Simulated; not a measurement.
Level of theory: DFT PBE, scalar-relativistic, plane waves, PAW. Settings: cutoff 420 eV, Γ-centred meshes spaced at most about 0.3 Å⁻¹, and about 0.25 Å⁻¹ or finer for metals (2π included), Gaussian smearing. No spin polarisation.

All energies are static (0 K, no zero-point motion).

Two forms of Zr₆GeRu were relaxed alike.

A.

Space group Fm-3m (No. 225). a = 8.669 Å, b = 8.669 Å, c = 8.669 Å, α = 90.00°, β = 90.00°, γ = 90.00°
| atom | site | symmetry | x | y | z |
| --- | --- | --- | --- | --- | --- |
| Zr | 24d | m.mm | 0.0000 | 0.7500 | 0.7500 |
| Ge | 4a | m-3m | 0.0000 | 0.0000 | 0.0000 |
| Ru | 4b | m-3m | 0.5000 | 0.0000 | 0.0000 |

B.

Space group R-3:H (No. 148). a = 7.983 Å, b = 7.983 Å, c = 8.908 Å, α = 90.00°, β = 90.00°, γ = 120.00°
| atom | site | symmetry | x | y | z |
| --- | --- | --- | --- | --- | --- |
| Zr | 18f | 1 | 0.5751 | 0.8983 | 0.4346 |
| Ge | 3b | -3. | 0.0000 | 0.0000 | 0.5000 |
| Ru | 3a | -3. | 0.0000 | 0.0000 | 0.0000 |

Problem. Which would you expect to be lower, and how large is the difference?

Solution. B is lower, by 69 meV/atom. A has space group Fm-3m (No. 225), 20.4 Å³/atom and no gap on its mesh; B has space group R-3 (No. 148), 20.5 Å³/atom and no gap. Counting Ru or Zr atoms around Ge (for each partner element, those within 1.25 times its shortest distance or 1.15 times the sum of covalent radii, where it is the nearest in units of that sum or under 1.3), A and B both have Ge 12. Origin: A, invented; B, invented, then shaken at random and relaxed again. The lowest form computed isn't among them: it has space group P4/mmm (No. 123), 20.5 Å³/atom and lies 12 meV/atom below the best shown.

Cells relaxed within their symmetry can be saddle points. Some structure types and database cells were kept out of the candidates from the start, so a known form may be missing.
